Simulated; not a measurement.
# Nb, simple cubic: geometry optimisation

Computed with an electronic-structure code, DFT, r2SCAN, plane waves (500 eV) with PAW, scalar-relativistic. (PAW data from PBE, frozen cores regenerated.)

k-point mesh 12×12×12, Fermi-Dirac smearing 0.05 eV, starting moments 1.00 μB. Cell and atoms relax.

Starting structure:

```xyz
1
Lattice="2.6876 0.0000 0.0000 0.0000 2.6876 0.0000 0.0000 0.0000 2.6876" Properties=species:S:1:pos:R:3 pbc="T T T"
Nb    0.0000    0.0000    0.0000
```

Problem. The pressure at the start is 3.4 GPa. By how much does the volume change?

Solution. From 19.41 to 19.87 Å³ per atom, 2.3 %. The final cell has a = 2.708 Å.

Problem. How much energy does the relaxation gain?

Solution. 4.7 meV per atom.

Problem. Which magnetic state does it end in?

Solution. non-magnetic.

Cost: a run of the r2SCAN relaxation behind this took 8.8 s of wall time on 2 threads of Intel Xeon 6975P-C (Granite Rapids), with a peak memory of 0.44 GiB. The host was shared, and the program was a development build.
